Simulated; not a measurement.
**Orderings of Sc3GaN4 on the rock salt lattice**

The calculation used an electronic-structure code, DFT PBE, scalar-relativistic, plane waves, PAW. All cells share a 420 eV cutoff and Γ-centred k meshes spaced at most about 0.3 Å⁻¹ (about 0.25 or finer for metals, 2π included). No spin polarisation.

These are static total energies at zero pressure. Each row is a relaxed arrangement of Sc and Ga on shared sites of the rock salt type. The column n gives the unlike atoms among the 12 nearest shared sites, averaged over those sites; energies count from the lowest row.

```json
{"row": "1", "space group": "P4/mmm (No. 123)", "source": "invented", "atoms": "8", "n (of 12)": "4.00", "V (Å³/atom)": "11.13", "gap on mesh (eV)": "0.28", "ΔE (meV/atom)": "0.0"}
{"row": "2", "space group": "Pmmm (No. 47)", "source": "invented", "atoms": "8", "n (of 12)": "5.00", "V (Å³/atom)": "11.11", "gap on mesh (eV)": "0.54", "ΔE (meV/atom)": "?"}
{"row": "3", "space group": "Pm-3m (No. 221)", "source": "invented", "atoms": "8", "n (of 12)": "6.00", "V (Å³/atom)": "11.17", "gap on mesh (eV)": "0", "ΔE (meV/atom)": "15.8"}
```

The cell of row 2:

```cif
data_structure
_symmetry_space_group_name_H-M 'P 1'
_symmetry_Int_Tables_number 1
_cell_length_a 3.1553
_cell_length_b 4.4995
_cell_length_c 6.2590
_cell_angle_alpha 90.000
_cell_angle_beta 90.000
_cell_angle_gamma 90.000
_cell_volume 88.86
loop_
_atom_site_label
_atom_site_type_symbol
_atom_site_fract_x
_atom_site_fract_y
_atom_site_fract_z
_atom_site_occupancy
Sc1 Sc 0.00000 0.00000 0.00000 1
Sc2 Sc 0.50000 0.50000 0.25450 1
Sc3 Sc 0.50000 0.50000 0.74550 1
Ga1 Ga 0.00000 0.00000 0.50000 1
N1 N 0.00000 0.50000 0.00000 1
N2 N 0.50000 0.00000 0.25586 1
N3 N 0.00000 0.50000 0.50000 1
N4 N 0.50000 0.00000 0.74414 1
```

**Question.** Take rows 1 and 3 to fix a model with nearest pairs alone, and estimate the missing value.

**Answer.** The slope is (15.8 − 0.0)/(6.00 − 4.00) = 7.9 meV/atom for each unlike neighbour. At n = 5.00 that gives 0.0 + (7.9) × (5.00 − 4.00) = 7.9 meV/atom. The computed value is 1.8 meV/atom, so the model is off by +6.1. Nearest pairs aren't enough here: farther pairs and the strain of relaxing around atoms of unlike size count too.

Kohn–Sham gaps at this level usually fall short of measured ones. The zero gap of Pm-3m may come from the functional, which often closes small gaps, or the cell may be a true semimetal. The one arrangement computed on the zinc blende type lies 131 meV/atom higher than the lowest row. Only small cells were tried; in real samples the shared sites are often disordered. Some types were kept out of the candidates beforehand, so the set may lack a known form.

Run times: 4 of the runs behind this (PBE cell relaxation; inputs of 8 atoms) took 16 to 70 s of wall time each, on one thread of Intel Xeon 6975P-C (Granite Rapids). Launch command: `dft run input.yaml --threads 1 --pin off --max-ram 2560MiB --backend cpu --events-out ev --progress --plain --runs-dir out`. The hosts were shared, so the times are rough. The program was a development build.
